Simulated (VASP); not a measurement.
# B (P6/mmm) in VASP: further runs

The runs below take B through single point, with PBEsol.

Program: VASP 6.6.1. These are calculated values, not measurements. Logs are shortened: lines on timing, memory, paths and dates and some standing lists are left out, and cuts for length are marked.

### 1 The crystal as given

It takes space group P6/mmm (No. 191, hexagonal). Conventional cell: a = 2.852 Å, b = 2.852 Å, c = 2.806 Å, α = 90.00°, β = 90.00°, γ = 120.00°. B (site symmetry 6/mmm) has 12 B at 2.16 Å as nearest neighbours. Around B (site symmetry -6m2) lie 3 B at 1.65 Å.

This isn't the form of B at room conditions, which is rhombohedral.

### 2 Single point, PBEsol

INCAR

```
  ALGO = Fast
  EDIFF = 1E-6
  ENCUT = 520
  GGA = PS
  ISIF = 2
  ISMEAR = -1
  LASPH = True
  LCHARG = True
  LELF = True
  LREAL = False
  LVHAR = True
  LWAVE = False
  NBANDS = 12
  NELM = 100
  PREC = Accurate
  SIGMA = 0.1
```

KPOINTS

```
k-points
0
Gamma
  17 17 15
```

POSCAR

```
B
1.0
    2.8522875017      0.0000000000      0.0000000000
   -1.4261437509      2.4701534354      0.0000000000
    0.0000000000      0.0000000000      2.8061200988
B
3
Direct
    0.0000000000      0.0000000000      0.0000000000
    0.3333333333      0.6666666667      0.5000000000
    0.6666666667      0.3333333333      0.5000000000
```

Potentials or basis: VASP PAW PBE potentials, release 64 (B).

The run is started by

```console
$ cat potpaw_PBE.64/B/POTCAR > POTCAR
$ mpirun -np 1 vasp_std > vasp.out
```

OUTCAR:

```text
EDIFF = 1E-6
   ENCUT = 520
   GGA = PS
   ISIF = 2
   ISMEAR = -1
   LASPH = True
   LREAL = False
   NELM = 100
   PREC = Accurate

 ion  position               nearest neighbor table
   1  0.000  0.000  0.000-   2 2.16   3 2.16   2 2.16   3 2.16   3 2.16   3 2.16   2 2.16   2 2.16
                             3 2.16   3 2.16   2 2.16   2 2.16
   2  0.333  0.667  0.500-   3 1.65   3 1.65   3 1.65   1 2.16   1 2.16   1 2.16   1 2.16   1 2.16
                             1 2.16
   3  0.667  0.333  0.500-   2 1.65   2 1.65   2 1.65   1 2.16   1 2.16   1 2.16   1 2.16   1 2.16
                             1 2.16

  LATTYP: Found a hexagonal cell.
 ALAT       =     2.8522875017
 C/A-ratio  =     0.9838139027

  Lattice vectors:

 A1 = (   2.8522875017,   0.0000000000,   0.0000000000)
 A2 = (  -1.4261437509,   2.4701534354,   0.0000000000)
 A3 = (   0.0000000000,   0.0000000000,   2.8061200988)

Analysis of symmetry for initial positions (statically):
=====================================================================
 Subroutine PRICEL returns:
 Original cell was already a primitive cell.

 Routine SETGRP: Setting up the symmetry group for a
 hexagonal supercell.

 Subroutine GETGRP returns: Found 24 space group operations
 (whereof 24 operations were pure point group operations)
 out of a pool of 24 trial point group operations.

The static configuration has the point symmetry D_6h.

Analysis of symmetry for dynamics (positions and initial velocities):
=====================================================================
 Subroutine PRICEL returns:
 Original cell was already a primitive cell.

 Routine SETGRP: Setting up the symmetry group for a
 hexagonal supercell.

 Subroutine GETGRP returns: Found 24 space group operations
 (whereof 24 operations were pure point group operations)
 out of a pool of 24 trial point group operations.

The dynamic configuration has the point symmetry D_6h.

 Subroutine INISYM returns: Found 24 space group operations
 (whereof 24 operations are pure point group operations),
 and found     1 'primitive' translations

----------------------------------------------------------------------------------------

                                     Primitive cell

  volume of cell :      19.7708

  direct lattice vectors                    reciprocal lattice vectors
     2.852287502  0.000000000  0.000000000     0.350595794  0.202416576  0.000000000
    -1.426143751  2.470153435  0.000000000     0.000000000  0.404833152  0.000000000
     0.000000000  0.000000000  2.806120099     0.000000000  0.000000000  0.356363935

  length of vectors
     2.852287502  2.852287502  2.806120099     0.404833152  0.404833152  0.356363935

  position of ions in fractional coordinates (direct lattice)
     0.000000000  0.000000000  0.000000000
     0.333333333  0.666666667  0.500000000
     0.666666667  0.333333333  0.500000000

  ion indices of the primitive-cell ions
   primitive index   ion index
                 1           1
                 2           2
                 3           3

----------------------------------------------------------------------------------------

 KPOINTS: k-points

Automatic generation of k-mesh.
 Grid dimensions read from file:
 generate k-points for:   17   17   15

 Generating k-lattice:

  Cartesian coordinates                     Fractional coordinates (reciprocal lattice)
     0.020623282  0.011906857  0.000000000     0.058823529 -0.000000000  0.000000000
     0.000000000  0.023813715  0.000000000     0.000000000  0.058823529  0.000000000
     0.000000000  0.000000000  0.023757596     0.000000000  0.000000000  0.066666667

  Length of vectors
     0.023813715  0.023813715  0.023757596

  Shift w.r.t. Gamma in fractional coordinates (k-lattice)
     0.000000000  0.000000000  0.000000000

 Subroutine IBZKPT returns following result:
 ===========================================

 Found    264 irreducible k-points:

 Following reciprocal coordinates:
            Coordinates               Weight
  0.000000  0.000000  0.000000      1.000000
  0.058824  0.000000  0.000000      6.000000
  0.117647 -0.000000  0.000000      6.000000
  0.176471 -0.000000  0.000000      6.000000
  0.235294 -0.000000  0.000000      6.000000
  0.294118 -0.000000  0.000000      6.000000
[... 16 lines left out ...]
  0.411765  0.117647  0.000000     12.000000
  0.176471  0.176471  0.000000      6.000000
 [... further k-points ...]
   k-points           NKPTS =    264   k-points in BZ     NKDIM =    264   number of bands    NBANDS=     12
   number of dos      NEDOS =    301   number of ions     NIONS =      3
   total plane-waves  NPLWV =  13824
   dimension x,y,z NGX =    24 NGY =   24 NGZ =   24
   dimension x,y,z NGXF=    48 NGYF=   48 NGZF=   48
   ions per type =               3
   NGX,Y,Z   is equivalent  to a cutoff of  13.99, 13.99, 14.22 a.u.
   NGXF,Y,Z  is equivalent  to a cutoff of  27.98, 27.98, 28.44 a.u.
 SYSTEM =  unknown system
   PREC   = accura    normal or accurate (medium, high low for compatibility)
   ISTART =      0    job   : 0-new  1-cont  2-samecut
   ICHARG =      2    charge: 1-file 2-atom 10-const
   ISPIN  =      1    spin polarized calculation?
   LNONCOLLINEAR =      F non collinear calculations
   LSORBIT =      F    spin-orbit coupling
   LASPH  =      T    aspherical Exc in radial PAW
   ENCUT  =  520.0 eV  38.22 Ry    6.18 a.u.   5.30  5.30  5.22*2*pi/ulx,y,z
   NELM   =    100;   NELMIN=  2; NELMDL= -5     # of ELM steps
   EDIFF  = 0.1E-05   stopping-criterion for ELM
   LREAL  =      F    real-space projection
   EDIFFG = 0.1E-04   stopping-criterion for IOM
   NSW    =      0    number of steps for IOM
   IBRION =     -1    ionic relax: 0-MD 1-quasi-New 2-CG
   NFREE  =      0    steps in history (QN), initial steepest desc. (CG)
   ISIF   =      2    stress and relaxation
   ISYM   =      2    0-nonsym 1-usesym 2-fastsym
   POTIM  = 0.5000    time-step for ionic-motion
   TEBEG  =    0.0;   TEEND  =   0.0 temperature during run
   PSTRESS=    0.0 pullay stress
   NELECT =       9.0000    total number of electrons
   NUPDOWN=      -1.0000    fix difference up-down
   EMIN   =  10.00;   EMAX   =-10.00  energy-range for DOS
   EFERMI =   0.00;   METHOD = LEGACY
   ISMEAR =    -1;   SIGMA  =   0.10  broadening in eV -4-tet -1-fermi 0-gaus
   EFERMI_NEDOS =   21; number of points for ismear=-14 and -15
   IALGO  =     68    algorithm
   IMIX   =      4    mixing-type and parameters
     AMIX     =   0.40;   BMIX     =  1.00
     AMIX_MAG =   1.60;   BMIX_MAG =  1.00
  volume/ion in A,a.u.               =       6.59        44.47
  Fermi-wavevector in a.u.,A,eV,Ry     =   1.259354  2.379834 21.578467  1.585973
  Thomas-Fermi vector in A             =   2.392918
   LORBIT       =      0    0 simple, 1 ext, 2 COOP (PROOUT), +10 PAW based schemes
   GGA     = PS    functional components
   LHFCALC =     F    Hartree Fock is set to
   AEXX    =    0.0000 exact exchange contribution
   IVDW    =     0    specifies the selected vdW correction
   LEPSILON=     F    determine dielectric tensor
   LRPA    =     F    only Hartree local field effects (RPA)
 non-spin polarized calculation
 RMM-DIIS sequential band-by-band and
  energy-cutoff  :      520.00
  volume of cell :       19.77
 maximum number of plane-waves:       547
 NGX is ok and might be reduce to    24
   NGX = 11   NGY = 11   NGZ = 11

 number of electron       9.0000000 magnetization

 Free energy of the ion-electron system (eV)
  ---------------------------------------------------
  ext. energy  EPLUGINS =         0.00000000
  ---------------------------------------------------
  free energy    TOTEN  =       -18.17710895 eV

  energy without entropy =      -18.16287448  energy(sigma->0) =      -18.16999171

 E-fermi :   8.2886     XC(G=0): -12.4364

 val. band max:        8.2509529185   @ k =   0.1765   0.1765   0.4000
 cond. band min:       8.3122960730   @ k =   0.2941   0.1176   0.4667
 fundamental gap:      0.0613431545
 Fermi energy:         8.2885731216

 k-point     1 :       0.0000    0.0000    0.0000
  band No.  band energies     occupation
      1      -8.8082      2.00000
      2       4.0053      2.00000
      3       7.1900      1.99997
      4       7.1900      1.99997
      5       9.1186      0.00050
      6       9.1186      0.00050
      7      10.6752      0.00000
      8      17.7875      0.00000
      9      17.9088      0.00000
     10      19.3441      0.00000
     11      20.6808      0.00000
     12      22.2432      0.00000

 k-point     2 :       0.0588    0.0000    0.0000
  band No.  band energies     occupation
      1      -8.7411      2.00000
      2       4.0848      2.00000
      3       6.5052      2.00000
      4       6.6718      2.00000
      5       9.4659      0.00002
      6       9.7300      0.00000
      7      10.7152      0.00000
      8      18.0103      0.00000
      9      18.0778      0.00000
     10      19.1538      0.00000
     11      20.4518      0.00000
     12      22.1768      0.00000

 k-point     3 :       0.1176   -0.0000    0.0000
  band No.  band energies     occupation
      1      -8.5398      2.00000
      2       4.3228      2.00000
      3       5.1590      2.00000
      4       5.7991      2.00000
      5       9.8761      0.00000
      6      10.8404      0.00000
      7      10.8681      0.00000
      8      18.1990      0.00000
      9      18.5850      0.00000
     10      18.8200      0.00000
     11      19.8424      0.00000
     12      22.0370      0.00000

 k-point     4 :       0.1765   -0.0000    0.0000
  band No.  band energies     occupation
      1      -8.2046      2.00000
      2       3.6370      2.00000
      3       4.7188      2.00000
      4       4.9626      2.00000
      5      10.0568      0.00000
      6      11.0583      0.00000
      7      12.0978      0.00000
      8      17.5967      0.00000
      9      18.1270      0.00000
     10      19.1218      0.00000
     11      19.7459      0.00000
     12      21.9283      0.00000

 k-point     5 :       0.2353   -0.0000    0.0000
  band No.  band energies     occupation
      1      -7.7362      2.00000
      2       2.0873      2.00000
      3       4.2367      2.00000
      4       5.2715      2.00000
      5      10.0747      0.00000
      6      11.3634      0.00000
      7      13.2638      0.00000
      8      16.2459      0.00000
      9      17.6076      0.00000
     10      18.5080      0.00000
     11      20.7801      0.00000
     12      22.0077      0.00000
[... 228 lines left out ...]
      1      -6.2059      2.00000
      2      -0.6930      2.00000
      3       2.0097      2.00000
      4       7.0696      1.99999
      5      11.0008      0.00000
      6      12.4552      0.00000
      7      13.3735      0.00000
      8      14.7067      0.00000
      9      16.2401      0.00000
     10      16.4500      0.00000
     11      20.7106      0.00000
     12      25.8017      0.00000

 k-point    22 :       0.3529    0.1176    0.0000
  band No.  band energies     occupation
      1      -5.3489      2.00000
      2      -2.0157      2.00000
      3       1.7269      2.00000
      4       8.0697      1.79850
      5      10.9596      0.00000
      6      11.9063      0.00000
      7      12.9418      0.00000
      8      15.0982      0.00000
      9      15.5198      0.00000
     10      16.1754      0.00000
     11      21.8270      0.00000
     12      26.8261      0.00000

 k-point    23 :       0.4118    0.1176    0.0000
  band No.  band energies     occupation
      1      -4.3790      2.00000
      2      -3.2215      2.00000
      3       1.5846      2.00000
      4       9.1894      0.00024
      5      10.5437      0.00000
      6      10.9331      0.00000
      7      13.3850      0.00000
      8      14.8170      0.00000
      9      15.3932      0.00000
     10      16.0383      0.00000
     11      22.9207      0.00000
     12      26.9901      0.00000

 k-point    24 :       0.1765    0.1765    0.0000
  band No.  band energies     occupation
      1      -7.0027      2.00000
      2       1.5807      2.00000
      3       1.6049      2.00000
      4       6.1351      2.00000
      5      11.3450      0.00000
      6      12.2648      0.00000
      7      13.5020      0.00000
      8      15.5107      0.00000
      9      16.2876      0.00000
     10      17.3896      0.00000
     11      19.2788      0.00000
     12      25.1714      0.00000

 [... further k-points ...]

------------------------ aborting loop because EDIFF is reached ----------------------------------------

  FORCE on cell =-STRESS in cart. coord.  units (eV):
  Direction    XX          YY          ZZ          XY          YZ          ZX
  --------------------------------------------------------------------------------------
  -------------------------------------------------------------------------------------
  Total        0.0410270      0.0410270      0.0288097     -0.0000000     -0.0000000      0.0000000
  in kB        3.3247370      3.3247370      2.3346719     -0.0000000     -0.0000000      0.0000000
  external PRESSURE =       2.9947153 kB  Pullay stress =       0.0000000 kB

 VOLUME and BASIS-vectors are now :
 -----------------------------------------------------------------------------
  energy-cutoff  :      520.00
  volume of cell :       19.77
      direct lattice vectors                 reciprocal lattice vectors
     2.852287502  0.000000000  0.000000000     0.350595794  0.202416576  0.000000000
    -1.426143751  2.470153435  0.000000000     0.000000000  0.404833152  0.000000000
     0.000000000  0.000000000  2.806120099     0.000000000  0.000000000  0.356363935

 POSITION                                       TOTAL-FORCE (eV/Angst)
 -----------------------------------------------------------------------------------
      0.00000      0.00000      0.00000        -0.000000      0.000000      0.000000
     -0.00000      1.64677      1.40306        -0.000000      0.000000      0.000000
      1.42614      0.82338      1.40306         0.000000     -0.000000      0.000000
 -----------------------------------------------------------------------------------
    total drift:                                0.000000     -0.000000      0.000000

  FREE ENERGIE OF THE ION-ELECTRON SYSTEM (eV)
  ---------------------------------------------------
  free  energy   TOTEN  =       -18.1771089452 eV

  energy  without entropy=      -18.1628744754  energy(sigma->0) =      -18.16999171
```

Run time: 28 s. Hardware: 1 thread of Intel Xeon Platinum 8375C at 2.90GHz (Ice Lake), shared host; peak memory 0.16 GiB.

What came out:

```
Free energy            : -18.1771 eV
Pressure               : 0.3 GPa
Band gap on the k mesh : none (metal or under the smearing width)
```

Caveat: the PAW data sets were made with another functional, which shifts forces and pressure a little.

### 3 Single point, PBEsol

This run uses another cell than the first one, of 6.33 Å³/atom, 0.960 times its volume.

INCAR

```
SYSTEM = B
PREC     = Accurate       ! precision mode
ENCUT    = 520            ! plane-wave cutoff, eV
EDIFF    = 1E-7           ! SCF threshold, eV
ISMEAR   = -1             ! smearing method
SIGMA    = 0.1            ! smearing width, eV
LREAL    = .False.        ! projectors in reciprocal space
LASPH    = .True.         ! aspherical terms in the spheres
NELM     = 100            ! most SCF steps
ALGO     = Fast           ! electronic algorithm
ISIF     = 2              ! what is computed and relaxed
LWAVE    = .False.        ! write WAVECAR
LCHARG   = .False.        ! write CHGCAR
GGA      = PS             ! functional
NBANDS   = 12             ! bands
```

KPOINTS

```
Automatic mesh
0
Gamma
  14 14 13
  0 0 0
```

POSCAR

```
B
1.0
    2.8137383505      0.0000000000      0.0000000000
   -1.4068691752      2.4367688911      0.0000000000
    0.0000000000      0.0000000000      2.7681949079
B
3
Direct
    0.0000000000      0.0000000000      0.0000000000
    0.3333333333      0.6666666667      0.5000000000
    0.6666666667      0.3333333333      0.5000000000
```

Potentials or basis: VASP PAW PBE potentials, release 64 (B).

The run is started by

```console
$ cat potpaw_PBE.64/B/POTCAR > POTCAR
$ mpirun -np 1 vasp_std > vasp.out
```

Run time: 24 s. Hardware: 1 thread of Intel Xeon Platinum 8375C at 2.90GHz (Ice Lake), shared host; peak memory 0.15 GiB.

The run converged. Its results:

| Property | Result |
| --- | --- |
| Free energy | -18.1491 eV |
| Pressure | 10.8 GPa |
| Band gap on the k mesh | none (metal or under the smearing width) |

Stress tensor (GPa, compression positive):
```
12.85  0.00  0.00
 0.00 12.85  0.00
 0.00  0.00  6.63
```

Levels at points of the mesh, in eV from the Fermi level:
```tsv
k point	band 1	band 2	band 3	band 4	band 5	band 6	band 7	band 8
(0.00, 0.00, 0.00)	-17.52	-4.45	-1.14	-1.14	0.82	0.82	2.66	9.76
(0.50, 0.00, 0.00)	-12.80	-12.42	-5.77	1.12	1.57	1.79	5.30	6.25
```

Caveat: the PAW data sets were made with another functional, which shifts forces and pressure a little.
